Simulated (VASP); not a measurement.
# InP (F-43m) in VASP: settings compared, part 2 of 2

VASP 6.6.1. Earlier steps stand in the parts before.

### 5 Single point, r2SCAN

The input, POSCAR:

```
InP
1.0
    0.0000000000      2.9538133435      2.9538133435
    2.9538133435      0.0000000000      2.9538133435
    2.9538133435      2.9538133435      0.0000000000
In P
1 1
Direct
    0.0000000000      0.0000000000      0.0000000000
    0.2500000000      0.2500000000      0.2500000000
```

The input, INCAR.step1:

```
SYSTEM = InP
PREC = Accurate
ENCUT = 550
ISMEAR = 1
SIGMA = 0.001
LREAL = .False.
LASPH = .True.
NELM = 120
NBANDS = 16
GGA = PE
ALGO = Normal
EDIFF = 1E-5
LWAVE = .True.
LCHARG = .False.
GGA_COMPAT = .False.
```

The input, INCAR.step2:

```
SYSTEM = InP
PREC = Accurate
ENCUT = 550
EDIFF = 1E-6
ISMEAR = 1
SIGMA = 0.001
LREAL = .False.
LASPH = .True.
NELM = 120
ALGO = Normal
ISIF = 2
LWAVE = .False.
LCHARG = .True.
METAGGA = R2SCAN
LMIXTAU = .True.
LELF = .True.
LVHAR = .True.
NBANDS = 16
ISTART = 1
GGA_COMPAT = .False.
```

The input, KPOINTS:

```
Automatic mesh
0
Gamma
  6 6 6
  0 0 0
```

Potentials or basis: VASP PAW PBE potentials, release 64 (In_d, P).

Launch:

```bash
> cat potpaw_PBE.64/In_d/POTCAR potpaw_PBE.64/P/POTCAR > POTCAR
> cp INCAR.step1 INCAR
> mpirun -np 1 vasp_std > vasp.out
> cp INCAR.step2 INCAR
> mpirun -np 1 vasp_std > vasp.out
```

OUTCAR:

```text
SYSTEM = InP
   PREC = Accurate
   ENCUT = 550
   EDIFF = 1E-6
   ISMEAR = 1
   LREAL = .False.
   LASPH = .True.
   NELM = 120
   ISIF = 2
   METAGGA = R2SCAN
   ISTART = 1

 ion  position               nearest neighbor table
   1  0.000  0.000  0.000-   2 2.56   2 2.56   2 2.56   2 2.56
   2  0.250  0.250  0.250-   1 2.56   1 2.56   1 2.56   1 2.56

  LATTYP: Found a face centered cubic cell.
 ALAT       =     5.9076266870

  Lattice vectors:

 A1 = (   0.0000000000,   2.9538133435,   2.9538133435)
 A2 = (   2.9538133435,   0.0000000000,   2.9538133435)
 A3 = (   2.9538133435,   2.9538133435,   0.0000000000)

Analysis of symmetry for initial positions (statically):
=====================================================================
 Subroutine PRICEL returns:
 Original cell was already a primitive cell.

 Routine SETGRP: Setting up the symmetry group for a
 face centered cubic supercell.

 Subroutine GETGRP returns: Found 24 space group operations
 (whereof 24 operations were pure point group operations)
 out of a pool of 48 trial point group operations.

The static configuration has the point symmetry T_d .

Analysis of symmetry for dynamics (positions and initial velocities):
=====================================================================
 Subroutine PRICEL returns:
 Original cell was already a primitive cell.

 Routine SETGRP: Setting up the symmetry group for a
 face centered cubic supercell.

 Subroutine GETGRP returns: Found 24 space group operations
 (whereof 24 operations were pure point group operations)
 out of a pool of 48 trial point group operations.

The dynamic configuration has the point symmetry T_d .

 Subroutine INISYM returns: Found 24 space group operations
 (whereof 24 operations are pure point group operations),
 and found     1 'primitive' translations

----------------------------------------------------------------------------------------

                                     Primitive cell

  volume of cell :      51.5441

  direct lattice vectors                    reciprocal lattice vectors
     0.000000000  2.953813343  2.953813343    -0.169272714  0.169272714  0.169272714
     2.953813343  0.000000000  2.953813343     0.169272714 -0.169272714  0.169272714
     2.953813343  2.953813343  0.000000000     0.169272714  0.169272714 -0.169272714

  length of vectors
     4.177322891  4.177322891  4.177322891     0.293188940  0.293188940  0.293188940

  position of ions in fractional coordinates (direct lattice)
     0.000000000  0.000000000  0.000000000
     0.250000000  0.250000000  0.250000000

  ion indices of the primitive-cell ions
   primitive index   ion index
                 1           1
                 2           2

----------------------------------------------------------------------------------------

 KPOINTS: Automatic mesh

Automatic generation of k-mesh.
 Grid dimensions read from file:
 generate k-points for:    6    6    6

 Generating k-lattice:

  Cartesian coordinates                     Fractional coordinates (reciprocal lattice)
    -0.028212119  0.028212119  0.028212119     0.166666667  0.000000000  0.000000000
     0.028212119 -0.028212119  0.028212119     0.000000000  0.166666667  0.000000000
     0.028212119  0.028212119 -0.028212119     0.000000000  0.000000000  0.166666667

  Length of vectors
     0.048864823  0.048864823  0.048864823

  Shift w.r.t. Gamma in fractional coordinates (k-lattice)
     0.000000000  0.000000000  0.000000000

 Subroutine IBZKPT returns following result:
 ===========================================

 Found     16 irreducible k-points:

 Following reciprocal coordinates:
            Coordinates               Weight
  0.000000  0.000000  0.000000      1.000000
  0.166667  0.000000  0.000000      8.000000
  0.333333  0.000000  0.000000      8.000000
  0.500000  0.000000  0.000000      4.000000
  0.166667  0.166667  0.000000      6.000000
  0.333333  0.166667  0.000000     24.000000
[... 8 lines left out ...]
 -0.333333  0.333333  0.166667     24.000000
 -0.333333  0.500000  0.166667     12.000000
   k-points           NKPTS =     16   k-points in BZ     NKDIM =     16   number of bands    NBANDS=     16
   number of dos      NEDOS =    301   number of ions     NIONS =      2
   total plane-waves  NPLWV =  32768
   dimension x,y,z NGX =    32 NGY =   32 NGZ =   32
   dimension x,y,z NGXF=    64 NGYF=   64 NGZF=   64
   ions per type =               1   1
   NGX,Y,Z   is equivalent  to a cutoff of  12.74, 12.74, 12.74 a.u.
   NGXF,Y,Z  is equivalent  to a cutoff of  25.47, 25.47, 25.47 a.u.
 SYSTEM =  InP
   PREC   = accura    normal or accurate (medium, high low for compatibility)
   ISTART =      1    job   : 0-new  1-cont  2-samecut
   ICHARG =      0    charge: 1-file 2-atom 10-const
   ISPIN  =      1    spin polarized calculation?
   LNONCOLLINEAR =      F non collinear calculations
   LSORBIT =      F    spin-orbit coupling
   LASPH  =      T    aspherical Exc in radial PAW
   ENCUT  =  550.0 eV  40.42 Ry    6.36 a.u.   7.99  7.99  7.99*2*pi/ulx,y,z
   NELM   =    120;   NELMIN=  2; NELMDL=  0     # of ELM steps
   EDIFF  = 0.1E-05   stopping-criterion for ELM
   LREAL  =      F    real-space projection
   EDIFFG = 0.1E-04   stopping-criterion for IOM
   NSW    =      0    number of steps for IOM
   IBRION =     -1    ionic relax: 0-MD 1-quasi-New 2-CG
   NFREE  =      0    steps in history (QN), initial steepest desc. (CG)
   ISIF   =      2    stress and relaxation
   ISYM   =      2    0-nonsym 1-usesym 2-fastsym
   POTIM  = 0.5000    time-step for ionic-motion
   TEBEG  =    0.0;   TEEND  =   0.0 temperature during run
   PSTRESS=    0.0 pullay stress
   NELECT =      18.0000    total number of electrons
   NUPDOWN=      -1.0000    fix difference up-down
   EMIN   =  10.00;   EMAX   =-10.00  energy-range for DOS
   EFERMI =   0.00;   METHOD = LEGACY
   ISMEAR =     1;   SIGMA  =   0.00  broadening in eV -4-tet -1-fermi 0-gaus
   EFERMI_NEDOS =   21; number of points for ismear=-14 and -15
   IALGO  =     38    algorithm
   IMIX   =      4    mixing-type and parameters
     AMIX     =   0.40;   BMIX     =  1.00
     AMIX_MAG =   1.60;   BMIX_MAG =  1.00
  volume/ion in A,a.u.               =      25.77       173.92
  Fermi-wavevector in a.u.,A,eV,Ry     =   1.152850  2.178570 18.082986  1.329062
  Thomas-Fermi vector in A             =   2.289498
   LORBIT       =      0    0 simple, 1 ext, 2 COOP (PROOUT), +10 PAW based schemes
   METAGGA = R2SCAN    functional components
   LHFCALC =     F    Hartree Fock is set to
   AEXX    =    0.0000 exact exchange contribution
   IVDW    =     0    specifies the selected vdW correction
   LEPSILON=     F    determine dielectric tensor
   LRPA    =     F    only Hartree local field effects (RPA)
 non-spin polarized calculation
 Methfessel and Paxton  Order N= 1 SIGMA  =   0.00
  energy-cutoff  :      550.00
  volume of cell :       51.54
 maximum number of plane-waves:      1527
   NGX = 15   NGY = 15   NGZ = 15

 number of electron      18.0000009 magnetization

 Free energy of the ion-electron system (eV)
  ---------------------------------------------------
  ext. energy  EPLUGINS =         0.00000000
  ---------------------------------------------------
  free energy    TOTEN  =       -32.28872245 eV

  energy without entropy =      -32.28872245  energy(sigma->0) =      -32.28872245

 E-fermi :   4.8278     XC(G=0):  -9.7687

 val. band max:        4.7585591253   @ k =   0.0000   0.0000   0.0000
 cond. band min:       5.7871362563   @ k =   0.0000   0.0000   0.0000
 fundamental gap:      1.0285771310
 Fermi energy:         4.8278361207

 k-point     1 :       0.0000    0.0000    0.0000
  band No.  band energies     occupation
      1      -9.8591      2.00000
      2      -9.8591      2.00000
      3      -9.8591      2.00000
      4      -9.6927      2.00000
      5      -9.6927      2.00000
      6      -7.0764      2.00000
[... 8 lines left out ...]
     15      14.6399      0.00000
     16      14.6399      0.00000
[... 267 lines left out ...]
 k-point    16 :      -0.3333    0.5000    0.1667
  band No.  band energies     occupation
      1     -10.0261      2.00000
      2      -9.7855      2.00000
      3      -9.7601      2.00000
      4      -9.7217      2.00000
      5      -9.6708      2.00000
      6      -4.6440      2.00000
[... 8 lines left out ...]
     15      16.5472      0.00000
     16      17.3017      0.00000

------------------------ aborting loop because EDIFF is reached ----------------------------------------

  FORCE on cell =-STRESS in cart. coord.  units (eV):
  Direction    XX          YY          ZZ          XY          YZ          ZX
  --------------------------------------------------------------------------------------
  -------------------------------------------------------------------------------------
  Total       -0.0383530     -0.0383530     -0.0383530     -0.0000000      0.0000000     -0.0000000
  in kB       -1.1921505     -1.1921505     -1.1921505     -0.0000000      0.0000000     -0.0000000
  external PRESSURE =      -1.1921505 kB  Pullay stress =       0.0000000 kB

 VOLUME and BASIS-vectors are now :
 -----------------------------------------------------------------------------
  energy-cutoff  :      550.00
  volume of cell :       51.54
      direct lattice vectors                 reciprocal lattice vectors
     0.000000000  2.953813343  2.953813343    -0.169272714  0.169272714  0.169272714
     2.953813343  0.000000000  2.953813343     0.169272714 -0.169272714  0.169272714
     2.953813343  2.953813343  0.000000000     0.169272714  0.169272714 -0.169272714

 POSITION                                       TOTAL-FORCE (eV/Angst)
 -----------------------------------------------------------------------------------
      0.00000      0.00000      0.00000         0.000000      0.000000      0.000000
      1.47691      1.47691      1.47691        -0.000000     -0.000000     -0.000000
 -----------------------------------------------------------------------------------
    total drift:                               -0.000000     -0.000000     -0.000000

  FREE ENERGIE OF THE ION-ELECTRON SYSTEM (eV)
  ---------------------------------------------------
  free  energy   TOTEN  =       -32.2887224504 eV

  energy  without entropy=      -32.2887224504  energy(sigma->0) =      -32.28872245
```

It took 64 s on 1 thread of Intel Xeon 8481C, shared host; peak memory 0.18 GiB.

What came out:

| Quantity | Value |
| --- | --- |
| Free energy | -32.2887 eV |
| Pressure | -0.1 GPa |
| Band gap on the k mesh | 1.03 eV |

Levels at points of the mesh, in eV from the valence-band top:
| k point | band 6 | band 7 | band 8 | band 9 | band 10 | band 11 | band 12 | band 13 |
| --- | --- | --- | --- | --- | --- | --- | --- | --- |
| (0.00, 0.00, 0.00) | -11.84 | 0.00 | 0.00 | 0.00 | 1.03 | 4.44 | 4.44 | 4.44 |
| (0.50, 0.00, 0.00) | -10.11 | -5.75 | -0.97 | -0.97 | 1.80 | 5.15 | 5.15 | 7.49 |
| (0.50, 0.50, 0.00) | -9.46 | -5.77 | -2.33 | -2.33 | 2.04 | 2.54 | 9.72 | 10.15 |

Caveat: the PAW data sets were made with another functional, which shifts forces and pressure a little; spin-orbit coupling is left out, which moves the levels of the heavy elements.

### 6 Overview

```tsv
level	smearing	gap on the mesh (eV)	pressure (GPa)
r2SCAN	methfessel-paxton 0.2 eV	1.03	-0.1
r2SCAN+D4	gaussian 0.01 eV	1.03	-0.8
r2SCAN	fermi-dirac 0.05 eV	1.03	-0.1
r2SCAN	methfessel-paxton 0.001 eV	1.03	-0.1
```

Alike in all rows: task single point; potentials or basis VASP PAW PBE potentials, release 64 (In_d, P); no spin polarisation; cell as given; k mesh 6 × 6 × 6; cutoff (eV) 550.

On the cell as given the gap runs from 1.03 eV (r2SCAN+D4) to 1.03 eV (r2SCAN). The pressure there spans -0.8 GPa (r2SCAN+D4) to -0.1 GPa (r2SCAN); a positive pressure means that this level wants a larger cell, a negative one a smaller.

Caveats: the PAW data sets were made with another functional, which shifts forces and pressure a little; spin-orbit coupling is left out, which moves the levels of the heavy elements.

Absolute energies hang on the potentials; compare differences alone.

### 7 Comparison with measurements

Step 2. Against the measured gap of InP, 1.4236 eV (direct; 1.6 K; a printed reference work, data compilation), the calculated 1.03 eV is off by -0.40 eV. Spin-orbit coupling on In is left out. The value is that of r2SCAN, without temperature or zero-point motion.

Step 3. Measured gap of InP: 1.4236 eV (direct; 1.6 K; a printed reference work, data compilation). This calculation gives 1.03 eV (-0.40 eV). Spin-orbit coupling on In is left out. The value is that of r2SCAN+D4, without temperature or zero-point motion.

Step 4. Against the measured gap of InP, 1.4236 eV (direct; 1.6 K; a printed reference work, data compilation), the calculated 1.03 eV is off by -0.40 eV. Spin-orbit coupling on In is left out. The value is that of r2SCAN, without temperature or zero-point motion.

Step 5. A measured gap of InP is 1.4236 eV (direct; 1.6 K; a printed reference work, data compilation); the calculated 1.03 eV misses it by -0.40 eV. Spin-orbit coupling on In is left out. The value is that of r2SCAN, without temperature or zero-point motion.
